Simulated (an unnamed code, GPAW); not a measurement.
## pentane-1,5-diamine between two Cu chains: relaxation, then transmission at several levels

Aim: the conductance of pentane-1,5-diamine between two Cu chains after relaxation, and whether geometry, basis or functional moves it most.

Method: unnamed-code plane waves; relaxation of the junction with the lead ends held; PAW set soft_1, in the first sound run; inputs show where later runs differ, in GPAW 26.7.0 and the unnamed code.

## Step 1: Set-up

The cell holds 33 atoms: 12 Cu, 2 N, 14 H and 5 C. Its edges and angles: a = 12.109 Å, b = 10.466 Å, c = 35.246 Å, α = 90.0°, β = 90.0°, γ = 90.0°. Regions: left lead, 6 atoms (6 Cu); channel, 21 atoms (2 N, 14 H and 5 C); right lead, 6 atoms (6 Cu). Vacuum lies along a and b. The structure is stacked along c, and the current runs across the ab planes.

## Step 2: Relaxing the atoms

Transmission follows bond lengths closely, so the atoms between the held lead ends are relaxed first, from a slightly shaken start that lets symmetry break.

File input.yaml:

```yaml
crystal:
  lattice:
    - [12.1089440432, 0.0, 0.0]
    - [0.0, 10.466289464, 0.0]
    - [0.0, 0.0, 35.2455756425]
  atoms:
    - { symbol: Cu, position: [0.5, 0.5, 0.0326282088] }
    - { symbol: Cu, position: [0.5, 0.5, 0.0978846263] }
    - { symbol: Cu, position: [0.5, 0.5, 0.1631410438] }
    - { symbol: Cu, position: [0.5, 0.5, 0.2283974613] }
    - { symbol: Cu, position: [0.5009869646, 0.498386754, 0.2941550779] }
    - { symbol: Cu, position: [0.5001043479, 0.4954972566, 0.3597628755] }
    - { symbol: "N", position: [0.462839348, 0.4537810022, 0.4130102428] }
    - { symbol: H, position: [0.4437138833, 0.3543198687, 0.4110989164] }
    - { symbol: H, position: [0.3953984508, 0.4952766841, 0.4192003551] }
    - { symbol: H, position: [0.6249865496, 0.4215460494, 0.431283581] }
    - { symbol: H, position: [0.5704506347, 0.5763759359, 0.4388417062] }
    - { symbol: C, position: [0.5505454585, 0.4727712843, 0.4387063576] }
    - { symbol: H, position: [0.4944649374, 0.3331682416, 0.4777654805] }
    - { symbol: C, position: [0.5123789356, 0.4406782024, 0.4777807409] }
    - { symbol: H, position: [0.438987862, 0.4888385514, 0.4869304199] }
    - { symbol: H, position: [0.6794606926, 0.407364302, 0.5018937074] }
    - { symbol: C, position: [0.6067886917, 0.4582669935, 0.5083336611] }
    - { symbol: H, position: [0.6230354606, 0.5611580215, 0.5090184963] }
    - { symbol: H, position: [0.5432932614, 0.3187558147, 0.5476688711] }
    - { symbol: C, position: [0.5658624857, 0.4206815994, 0.5489999869] }
    - { symbol: H, position: [0.4878654564, 0.4728924395, 0.556793731] }
    - { symbol: H, position: [0.7313180213, 0.3979779065, 0.5695320949] }
    - { symbol: C, position: [0.6546828484, 0.4465752675, 0.5769839496] }
    - { symbol: H, position: [0.6793311948, 0.5481244086, 0.579600748] }
    - { symbol: "N", position: [0.6165326661, 0.4034437859, 0.6163010733] }
    - { symbol: H, position: [0.6007074986, 0.3136038413, 0.614572793] }
    - { symbol: H, position: [0.6819294008, 0.4236668292, 0.6341678128] }
    - { symbol: Cu, position: [0.4971591479, 0.4986038746, 0.6420587723] }
    - { symbol: Cu, position: [0.5004821681, 0.5020314337, 0.7064210432] }
    - { symbol: Cu, position: [0.5, 0.5, 0.7716025387] }
    - { symbol: Cu, position: [0.5, 0.5, 0.8368589562] }
    - { symbol: Cu, position: [0.5, 0.5, 0.9021153737] }
    - { symbol: Cu, position: [0.5, 0.5, 0.9673717912] }
kpoints:
  mp_grid: { grid: [1, 1, 2] }
hamiltonian:
  xc: pbe
  pseudopotentials: { kind: paw, paw: { folder: soft_1 } }
scf:
  occupations: { method: fermi_dirac, width: 0.1 }
relax:
  f_tol: 0.03
  max_steps: 80
  constraints: [{ sites: [0, 1, 2, 3, 29, 30, 31, 32] }]
```

Started as:

```
dft run input.yaml --threads 4 --pin off --max-ram 8192MiB --backend cpu --events-out ev --progress --plain --runs-dir out
```

Numbers of over 12 decimals in the logs are rounded to 6 here.

The program printed:

```text
Engine: dft, aarch64-unknown-linux-gnu
Pseudopotentials: kind: paw
Pseudopotential: Cu, paw, valence charge 19, recommended cutoff 420 eV (normal), soft_1/Cu.paw
Pseudopotential: N, paw, valence charge 5, recommended cutoff 420 eV (normal), soft_1/N.paw
Pseudopotential: H, paw, valence charge 1, recommended cutoff 420 eV (normal), soft_1/H.paw
Pseudopotential: C, paw, valence charge 4, recommended cutoff 420 eV (normal), soft_1/C.paw
Functional definition: PBE
  parameter kappa = 0.804
  parameter beta = 0.066725
  exchange = pbe_x(kappa = kappa, mu = beta*pi^2/3)
  correlation = pbe_c(beta = beta)
Crystal: 33 atoms, lattice volume = 4466.873 Å³
Basis set: ecut = 420 eV, 87339 PW (Γ), exchange–correlation on 162×144×480 points (8 copies of the dense FFT grid, shifted against one another)
Bands: 169, of which v1, the nominal top of the filled ones, is band 136 counted from 1 (135 counted from 0)
Symmetry: 1 space group operations
Space group: P1 (ITA 1), of the structure as read, at distance tolerance 1.6e-4 Å
k-points: 2
Non-local potential: Cu, projectors of the file, l = 0: 3, l = 1: 2, l = 2: 3, l = 3: 1
Non-local potential: N, projectors of the file, l = 0: 2, l = 1: 2, l = 2: 1
Non-local potential: H, projectors of the file, l = 0: 2, l = 1: 1
Non-local potential: C, projectors of the file, l = 0: 2, l = 1: 2, l = 2: 1
PAW form: soft (Blöchl's): semilocal exchange-correlation on the pseudo side does not see the compensation charge
PAW one-centre angular grid: Cu, 590 points (default); XC on 64 Gauss nodes
PAW one-centre angular grid: N, 110 points (default); XC on 64 Gauss nodes
PAW one-centre angular grid: H, 110 points (default); XC on 64 Gauss nodes
PAW one-centre angular grid: C, 110 points (default); XC on 64 Gauss nodes
Initial density: superposition of atomic densities (neutral atoms: chi_scale 0, normalization atom)
Initial wavefunctions: pseudopotential atomic-orbital guess
Functional: x = pbe(κ = 0.804, μ = 0.219515), c = pbe(β = 0.066725)
SCF iter   1: F=—  HF=-81740.133881 eV  |F-HF|=—  |Δ(HF+E_count)|=         —  Δρ=3.48e-2  dr2=4.90e1  ethr=3.10e-3  ⟨swp⟩=8.0  Hψ=1569  notcnv=0  defer=13
preconditioner: auto → LDOS  [insulator: Δε(μ)=0.325 eV  Ē_g=6.120 eV  σ=0.100 eV  W_gap=0.63  n_scr=380 (ndim 8)  ℏωp=7.2 eV  f_vac=0.821  D(μ)=19.68/eV (n_scr^D=62)  ε∞_Penn≈2.4  β→1.0]
SCF iter   2: F=—  HF=-81740.822305 eV  |F-HF|=—  |Δ(HF+E_count)|=   6.88e-1  Δρ=3.68e-2  dr2=5.13e1  ethr=3.10e-3  ⟨swp⟩=10.0  Hψ=1733  notcnv=0  defer=31
SCF iter   3: F=—  HF=-81728.283803 eV  |F-HF|=—  |Δ(HF+E_count)|=    1.25e1  Δρ=2.13e-2  dr2=1.72e1  ethr=3.10e-3  ⟨swp⟩=10.0  Hψ=1600  notcnv=0  defer=22
SCF iter   4: F=—  HF=-81726.727022 eV  |F-HF|=—  |Δ(HF+E_count)|=    1.56e0  Δρ=3.05e-3  dr2=6.12e-1  ethr=3.10e-3  ⟨swp⟩=5.5  Hψ=771  notcnv=0  defer=20
SCF iter   5: F=—  HF=-81726.709153 eV  |F-HF|=—  |Δ(HF+E_count)|=   1.79e-2  Δρ=1.52e-3  dr2=8.39e-2  ethr=2.25e-4  ⟨swp⟩=5.0  Hψ=808  notcnv=0  defer=28
SCF iter   6: F=—  HF=-81726.747743 eV  |F-HF|=—  |Δ(HF+E_count)|=   3.86e-2  Δρ=9.79e-4  dr2=3.40e-2  ethr=3.08e-5  ⟨swp⟩=3.5  Hψ=560  notcnv=0  defer=28
SCF iter   7: F=—  HF=-81726.760217 eV  |F-HF|=—  |Δ(HF+E_count)|=   1.25e-2  Δρ=6.22e-4  dr2=1.48e-2  ethr=1.25e-5  ⟨swp⟩=2.5  Hψ=486  notcnv=0  defer=27
SCF iter   8: F=—  HF=-81726.765173 eV  |F-HF|=—  |Δ(HF+E_count)|=   4.96e-3  Δρ=3.57e-4  dr2=5.04e-3  ethr=5.44e-6  ⟨swp⟩=2.0  Hψ=572  notcnv=0  defer=27
SCF iter   9: F=—  HF=-81726.766071 eV  |F-HF|=—  |Δ(HF+E_count)|=   8.99e-4  Δρ=1.10e-4  dr2=5.08e-4  ethr=1.85e-6  ⟨swp⟩=2.0  Hψ=502  notcnv=0  defer=27
SCF iter  10: F=—  HF=-81726.766781 eV  |F-HF|=—  |Δ(HF+E_count)|=   7.09e-4  Δρ=6.02e-5  dr2=1.47e-4  ethr=1.87e-7  ⟨swp⟩=2.0  Hψ=435  notcnv=0  defer=27
SCF iter  11: F=—  HF=-81726.767357 eV  |F-HF|=—  |Δ(HF+E_count)|=   5.77e-4  Δρ=4.40e-5  dr2=9.12e-5  ethr=5.42e-8  ⟨swp⟩=2.0  Hψ=431  notcnv=0  defer=27
SCF iter  12: F=—  HF=-81726.767467 eV  |F-HF|=—  |Δ(HF+E_count)|=   1.09e-4  Δρ=2.98e-5  dr2=4.75e-5  ethr=3.35e-8  ⟨swp⟩=2.0  Hψ=331  notcnv=0  defer=27
SCF iter  13: F=-81726.767570 eV  HF=-81726.767510 eV  |F-HF|=5.91e-5  |Δ(HF+E_count)|=   4.38e-5  Δρ=1.65e-5  dr2=1.30e-5  ethr=8.27e-9  ⟨swp⟩=2.0  Hψ=1047  notcnv=0
SCF 1 converged in 13 iterations: F = -81726.767570 eV  dr2 = 1.30e-5
  greatest PAW one-centre occupation: 1.000 electrons in one spin orbital (limit 2), on the Cu atom at site 3 (counted from 0), in its partial waves of l = 0
relax step   1: F+E_penalty+E_count = -81726.76756955 eV  Δ(F+E_penalty+E_count) = +0.000e0 eV  max|allowed force component| = 3.912e0 eV/Å  Δτ_max = 0.0000 Å  (13 SCF iters, dr2 threshold 2.25e-5 eV, accepted)
Initial density: handed on by an earlier stage of this run
Initial wavefunctions: those handed on with the density
iter 1 solved again at ethr=1.97e-4 eV; its pass at ethr=3.10e-3 eV (dr2=5.37e-1 eV) is discarded
SCF iter   1: F=—  HF=-81727.562604 eV  |F-HF|=—  |Δ(HF+E_count)|=         —  Δρ=5.27e-3  dr2=5.38e-1  ethr=1.97e-4  ⟨swp⟩=1.0  Hψ=1477  notcnv=0  defer=32
preconditioner: auto → LDOS  [insulator: Δε(μ)=0.281 eV  Ē_g=6.107 eV  σ=0.100 eV  W_gap=0.53  n_scr=380 (ndim 8)  ℏωp=7.3 eV  f_vac=0.841  D(μ)=11.89/eV (n_scr^D=22)  ε∞_Penn≈2.4  β→1.0]
SCF iter   2: F=—  HF=-81727.556224 eV  |F-HF|=—  |Δ(HF+E_count)|=   6.38e-3  Δρ=2.63e-3  dr2=2.63e-1  ethr=1.97e-4  ⟨swp⟩=3.0  Hψ=616  notcnv=0  defer=32
SCF iter   3: F=—  HF=-81727.510385 eV  |F-HF|=—  |Δ(HF+E_count)|=   4.58e-2  Δρ=2.46e-3  dr2=1.66e-1  ethr=9.67e-5  ⟨swp⟩=3.0  Hψ=709  notcnv=0  defer=33
SCF iter   4: F=—  HF=-81727.482932 eV  |F-HF|=—  |Δ(HF+E_count)|=   2.75e-2  Δρ=3.84e-4  dr2=6.01e-3  ethr=6.10e-5  ⟨swp⟩=2.0  Hψ=586  notcnv=0  defer=33
SCF iter   5: F=—  HF=-81727.481941 eV  |F-HF|=—  |Δ(HF+E_count)|=   9.91e-4  Δρ=1.23e-4  dr2=4.24e-4  ethr=2.21e-6  ⟨swp⟩=2.0  Hψ=420  notcnv=0  defer=33
SCF iter   6: F=—  HF=-81727.482191 eV  |F-HF|=—  |Δ(HF+E_count)|=   2.50e-4  Δρ=6.21e-5  dr2=1.07e-4  ethr=1.56e-7  ⟨swp⟩=2.0  Hψ=515  notcnv=0  defer=33
SCF iter   7: F=-81727.482315 eV  HF=-81727.482252 eV  |F-HF|=6.30e-5  |Δ(HF+E_count)|=   6.14e-5  Δρ=1.97e-5  dr2=1.64e-5  ethr=3.68e-8  ⟨swp⟩=3.0  Hψ=973  notcnv=0
SCF 2 converged in 7 iterations: F = -81727.482315 eV  dr2 = 1.64e-5
relax step   2: F+E_penalty+E_count = -81727.48231542 eV  Δ(F+E_penalty+E_count) = -7.147e-1 eV  max|allowed force component| = 1.302e0 eV/Å  Δτ_max = 0.1281 Å  (7 SCF iters, dr2 threshold 1.00e-4 eV, accepted)
SCF iter   1: F=—  HF=-81727.759035 eV  |F-HF|=—  |Δ(HF+E_count)|=         —  Δρ=6.06e-3  dr2=7.00e-1  ethr=2.93e-3  ⟨swp⟩=5.5  Hψ=1162  notcnv=0  defer=13
[...]
relax step  30: F+E_penalty+E_count = -81728.45469140 eV  Δ(F+E_penalty+E_count) = -3.384e-3 eV  max|allowed force component| = 7.252e-2 eV/Å  Δτ_max = 0.1698 Å  (12 SCF iters, accepted)
relax step  31: F+E_penalty+E_count = -81728.45586433 eV  Δ(F+E_penalty+E_count) = -1.173e-3 eV  max|allowed force component| = 4.293e-2 eV/Å  Δτ_max = 0.0822 Å  (10 SCF iters, accepted)
relax step  32: F+E_penalty+E_count = -81728.45684196 eV  Δ(F+E_penalty+E_count) = -9.776e-4 eV  max|allowed force component| = 2.796e-2 eV/Å  Δτ_max = 0.0795 Å  (9 SCF iters, accepted)
relax step  33: F+E_penalty+E_count = -81728.45741274 eV  Δ(F+E_penalty+E_count) = -5.708e-4 eV  max|allowed force component| = 2.115e-2 eV/Å  Δτ_max = 0.0764 Å  (10 SCF iters, accepted)
relax step  34: F+E_penalty+E_count = -81728.45766705 eV  Δ(F+E_penalty+E_count) = -2.543e-4 eV  max|allowed force component| = 1.805e-2 eV/Å  Δτ_max = 0.0428 Å  (9 SCF iters, accepted)
SCF iter   1: F=—  HF=-81728.461925 eV  |F-HF|=—  |Δ(HF+E_count)|=         —  Δρ=1.09e-3  dr2=2.22e-2  ethr=8.36e-5  ⟨swp⟩=5.0  Hψ=836  notcnv=0  defer=16
preconditioner: auto → LDOS  [insulator: Δε(μ)=0.359 eV  Ē_g=6.059 eV  σ=0.100 eV  W_gap=0.66  n_scr=380 (ndim 8)  ℏωp=7.3 eV  f_vac=0.841  D(μ)=8.87/eV (n_scr^D=12)  ε∞_Penn≈2.4  β→1.0]
SCF iter   2: F=—  HF=-81728.460370 eV  |F-HF|=—  |Δ(HF+E_count)|=   1.56e-3  Δρ=3.66e-4  dr2=9.21e-3  ethr=8.17e-6  ⟨swp⟩=3.0  Hψ=662  notcnv=0  defer=20
SCF iter   3: F=—  HF=-81728.457667 eV  |F-HF|=—  |Δ(HF+E_count)|=   2.70e-3  Δρ=2.24e-4  dr2=1.61e-3  ethr=3.39e-6  ⟨swp⟩=3.0  Hψ=581  notcnv=0  defer=20
SCF iter   4: F=—  HF=-81728.457469 eV  |F-HF|=—  |Δ(HF+E_count)|=   1.97e-4  Δρ=1.80e-4  dr2=8.78e-4  ethr=5.91e-7  ⟨swp⟩=2.0  Hψ=592  notcnv=0  defer=20
SCF iter   5: F=—  HF=-81728.457335 eV  |F-HF|=—  |Δ(HF+E_count)|=   1.35e-4  Δρ=5.28e-5  dr2=7.75e-5  ethr=3.23e-7  ⟨swp⟩=2.0  Hψ=500  notcnv=0  defer=20
SCF iter   6: F=—  HF=-81728.457829 eV  |F-HF|=—  |Δ(HF+E_count)|=   4.94e-4  Δρ=1.59e-5  dr2=7.42e-6  ethr=2.85e-8  ⟨swp⟩=2.0  Hψ=544  notcnv=0  defer=20
SCF iter   7: F=—  HF=-81728.457830 eV  |F-HF|=—  |Δ(HF+E_count)|=   9.00e-7  Δρ=4.96e-6  dr2=9.15e-7  ethr=2.73e-9  ⟨swp⟩=2.0  Hψ=612  notcnv=0  defer=17
SCF iter   8: F=—  HF=-81728.457830 eV  |F-HF|=—  |Δ(HF+E_count)|=   5.35e-7  Δρ=1.93e-6  dr2=1.66e-7  ethr=3.36e-10  ⟨swp⟩=2.0  Hψ=524  notcnv=0  defer=17
SCF iter   9: F=-81728.457831 eV  HF=-81728.457830 eV  |F-HF|=4.38e-7  |Δ(HF+E_count)|=   2.83e-7  Δρ=8.64e-7  dr2=3.21e-8  ethr=3.68e-11  ⟨swp⟩=4.0  Hψ=1022  notcnv=0
SCF 35 converged in 9 iterations: F = -81728.457831 eV  dr2 = 3.21e-8
relax step  35: F+E_penalty+E_count = -81728.45783086 eV  Δ(F+E_penalty+E_count) = -1.638e-4 eV  max|allowed force component| = 8.902e-3 eV/Å  Δτ_max = 0.0453 Å  (9 SCF iters, accepted)
SCF converged after 9 iterations
Free energy (F): -81728.457831 eV
Harris-Foulkes:  -81728.457830 eV  (|F-HF|=4.38e-7)
Internal energy: -81728.116695 eV  (E = F + TS)
E sigma→0 (E₀):  -81728.287263 eV
Entropy (-TS):   -0.341136 eV (-10.337 meV/atom)
Fermi energy:    -3.048268 eV
--- Per-component energies (eV) ---
  E_band       = -9046.660825
  E_kinetic    = 4037.037627
  E_local      = -147640.707583  (includes V_loc(G=0)·N_el)
  E_nonlocal   = 11042.106267
  E_hartree    = 67196.092676
  E_xc         = -1264.195454
  E_vxc        = -1610.588038  (∫ρ·V_xc dr)
  E_paw        = -22693.397550  (= ΣΔE_a)
  E_vpaw       = -9266.676330  (= ΣTr[D̂ρ^β])
  E_aug_tail   = -0.001521  (compensation charges beyond the density's cutoff)
  E_ewald      = 7594.948844
  E_smearing   = -0.341136  (= −TS)
  E_closure    = -0.000000  (closes the sum)
  Σ components = -81728.457831   (vs F -81728.457831, Δ=0.00e0)
--- Forces (eV/Å), atoms counted from 1 ---
  atom   1  Cu    -0.00363254    -0.00309849     0.07066914
  atom   2  Cu    -0.01118569    -0.00824347    -0.10437275
  atom   3  Cu     0.06153841     0.05288563     0.18542300
  atom   4  Cu    -0.04254149    -0.04205639     0.10763440
  atom   5  Cu    -0.00372482    -0.00068742    -0.00305101
  atom   6  Cu     0.00063215     0.00165922    -0.00030385
  atom   7  N      0.00187270     0.00254416    -0.00619873
  atom   8  H      0.00061606    -0.00790939     0.00008734
  atom   9  H     -0.00790111     0.00200776    -0.00049494
  atom  10  H      0.00414843    -0.00126414    -0.00026262
  atom  11  H     -0.00068668     0.00460055     0.00030116
  atom  12  C      0.00031286     0.00022919     0.00890229
  atom  13  H      0.00030733    -0.00198387    -0.00023736
  atom  14  C     -0.00072135    -0.00012457     0.00096457
  atom  15  H     -0.00212648     0.00003812    -0.00100325
  atom  16  H      0.00061199     0.00045424     0.00001511
  atom  17  C      0.00411035     0.00459026     0.00063912
  atom  18  H     -0.00004639     0.00106577     0.00022960
  atom  19  H     -0.00002687    -0.00038660     0.00026665
  atom  20  C     -0.00133934    -0.00356077     0.00294949
  atom  21  H     -0.00047025    -0.00113572     0.00031323
  atom  22  H     -0.00046775    -0.00001028     0.00116146
  atom  23  C      0.00064722     0.00319463    -0.00870667
  atom  24  H      0.00034008     0.00087470     0.00038474
  atom  25  N      0.00249042     0.00046688     0.00744530
  atom  26  H     -0.00582710    -0.00010750    -0.00234819
  atom  27  H      0.00104883    -0.00262387     0.00010850
  atom  28  Cu     0.00143024    -0.00171877    -0.00609061
  atom  29  Cu     0.00071835     0.00320906    -0.00138394
  atom  30  Cu    -0.04595563    -0.04560351    -0.10143484
  atom  31  Cu     0.05979734     0.05513808    -0.18523369
  atom  32  Cu    -0.01061500    -0.00898918     0.10439433
  atom  33  Cu    -0.00338687    -0.00341238    -0.07066612
  max |Σ_I F_I| component: 1.01e-4 eV/Å
--- Relaxed structure (35 steps of the walk, 35 accepted, 0 SCFs on fresh bases) ---
  F+E_penalty+E_count = -81728.45783086 eV   max|allowed force component| = 8.902e-3 eV/Å
  atoms:
    - { symbol: Cu, position: [0.500000, 0.500000, 0.0326282088] }
    - { symbol: Cu, position: [0.500000, 0.500000, 0.097885] }
    - { symbol: Cu, position: [0.500000, 0.500000, 0.1631410438] }
    - { symbol: Cu, position: [0.500000, 0.500000, 0.2283974613] }
    - { symbol: Cu, position: [0.585691, 0.583842, 0.281985] }
    - { symbol: Cu, position: [0.527882, 0.518718, 0.340348] }
    - { symbol: N, position: [0.477359, 0.459392, 0.391664] }
    - { symbol: H, position: [0.489626, 0.362399, 0.391783] }
    - { symbol: H, position: [0.393270, 0.471429, 0.391775] }
    - { symbol: H, position: [0.614249, 0.500353, 0.426042] }
    - { symbol: H, position: [0.510827, 0.618828, 0.425840] }
    - { symbol: C, position: [0.524490, 0.515153, 0.427054] }
    - { symbol: H, position: [0.488824, 0.354786, 0.463741] }
    - { symbol: C, position: [0.475839, 0.459118, 0.463626] }
    - { symbol: H, position: [0.385628, 0.473899, 0.463619] }
    - { symbol: H, position: [0.615140, 0.501222, 0.500161] }
    - { symbol: C, position: [0.525079, 0.516623, 0.499995] }
    - { symbol: H, position: [0.512876, 0.621007, 0.499803] }
    - { symbol: H, position: [0.486760, 0.356016, 0.536489] }
    - { symbol: C, position: [0.474822, 0.460523, 0.536392] }
    - { symbol: H, position: [0.384764, 0.476519, 0.536232] }
    - { symbol: H, position: [0.613074, 0.499997, 0.574206] }
    - { symbol: C, position: [0.523569, 0.516611, 0.572946] }
    - { symbol: H, position: [0.511465, 0.620591, 0.573871] }
    - { symbol: N, position: [0.474859, 0.462847, 0.608361] }
    - { symbol: H, position: [0.391032, 0.477121, 0.608093] }
    - { symbol: H, position: [0.485199, 0.365541, 0.608444] }
    - { symbol: Cu, position: [0.525535, 0.521991, 0.659701] }
    - { symbol: Cu, position: [0.582902, 0.587463, 0.718070] }
    - { symbol: Cu, position: [0.500000, 0.500000, 0.7716025387] }
    - { symbol: Cu, position: [0.500000, 0.500000, 0.836859] }
    - { symbol: Cu, position: [0.500000, 0.500000, 0.902115] }
    - { symbol: Cu, position: [0.500000, 0.500000, 0.967372] }
```

Run time: 18 min. Hardware: 4 threads of Arm Neoverse V1, shared host; peak memory 6.8 GiB; 70 min of CPU time.

The steps of the relaxation (22 of 35):

```
step  energy less that of the first step (eV)  largest force component (eV/Å)
   1                                   0.0000                          3.9119
   3                                  -0.8858                          0.2682
   4                                  -1.0224                          0.3429
   6                                  -1.3037                          0.3554
   7                                  -1.3723                          0.2294
   9                                  -1.4556                          0.0936
  11                                  -1.4891                          0.1526
  12                                  -1.4973                          0.1702
  14                                  -1.5058                          0.1582
  16                                  -1.5106                          0.1676
  17                                  -1.5131                          0.1498
  19                                  -1.5232                          0.0825
  20                                  -1.5308                          0.2579
  22                                  -1.5614                          0.3975
  24                                  -1.6067                          0.5830
  25                                  -1.6350                          0.5093
  27                                  -1.6683                          0.3475
  29                                  -1.6837                          0.0574
  30                                  -1.6871                          0.0725
  32                                  -1.6893                          0.0280
  33                                  -1.6898                          0.0212
  35                                  -1.6903                          0.0089
```

The atoms that moved most (Å):

```
atom      dx      dy      dz  length
 H26  -2.539   1.711  -0.228   3.070
 H27  -2.382  -0.608  -0.907   2.620
 H24  -2.033   0.758  -0.202   2.179
 N25  -1.716   0.622  -0.280   1.846
 H22  -1.432   1.068   0.165   1.794
 C23  -1.588   0.733  -0.142   1.754
 H18  -1.334   0.626  -0.325   1.509
 H21  -1.248   0.038  -0.725   1.444
```

This step gave:

* free energy: -81728.4578 eV
* smearing term TS: 0.3411 eV
* symmetry operations: 1

The relaxation lowered the energy of the cell by 1.69 eV.

[end of part 1 of 4]

[Logs are printed without paths, hosts, clocks, repeated set-up lines and the standing remarks that a program may print on its own settings, such as how far it seeks lower states.]

[Hosts, paths, dates, database ids (printed as entryN), source tags and the programs' standing remarks are cut or masked in the printed files.]
